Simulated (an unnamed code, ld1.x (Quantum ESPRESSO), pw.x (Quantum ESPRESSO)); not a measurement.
# What a changed setting does to a pw.x run (fcc Ni)

Potential: PAW, ld1.x (Quantum ESPRESSO) 7.5, LDA (PW92); core [Ar], reference 3d8 4s2 4p0; waves: 4s (bound): rcut 2.10, rcutus 2.25 bohr; 4s channel at -0.15 Ry: rcut 2.10, rcutus 2.25 bohr; 4p (bound, empty): rcut 2.40, rcutus 2.70 bohr; 4p channel at 4.9 Ry: rcut 2.40, rcutus 2.70 bohr; 3d (bound): rcut 1.50, rcutus 1.60 bohr; 3d channel at 1.3 Ry: rcut 1.50, rcutus 1.60 bohr; local part: all-electron potential smoothed inside 1.30 bohr (lloc = -2); core correction: a·sin(br)/r model core inside 1.25 bohr; augmentation: BESSEL, radius 1.50 bohr.

The reference run (k-mesh 16³, cutoffs 85/680 Ry, Fermi–Dirac 0.01 Ry, mixing_beta 0.4, conv_thr 1e-9, no spin) gives -2.76 GPa at 10.008 Å³/atom, where all-electron LAPW gives 0.43 GPa. This run, with its own iteration cap, changes ecutrho/ecutwfc to 1, a wrong or extreme entry chosen on purpose.

```
&control
  calculation='scf', prefix='x', pseudo_dir='./', outdir='./tmp', tstress=.true., disk_io='none'
/
&system
  ibrav=0, nat=1, ntyp=1, ecutwfc=85, ecutrho=85, nbnd=12,
  occupations='smearing', smearing='fd', degauss=0.01
/
&electrons
  conv_thr=1e-09, mixing_beta=0.4, electron_maxstep=70
/
ATOMIC_SPECIES
Ni 1.0 Ni.UPF
CELL_PARAMETERS angstrom
  0.00000000 1.71043182 1.71043182
  1.71043182 0.00000000 1.71043182
  1.71043182 1.71043182 0.00000000
ATOMIC_POSITIONS crystal
Ni 0.0000 0.0000 0.0000
K_POINTS automatic
16 16 16 0 0 0
```

```bash
pw.x < Ni.scf.in > Ni.scf.out
```

Q: How does the run end?

A: It stops with "set_cutoff: ecutrho <= ecutwfc?!?".

```
Error in routine set_cutoff (1):
     ecutrho <= ecutwfc?!?
```

The run took about 0.7 s on one core of a shared host (Intel(R) Xeon(R) Platinum 8488C, 96 threads, 744 GiB, load 66).
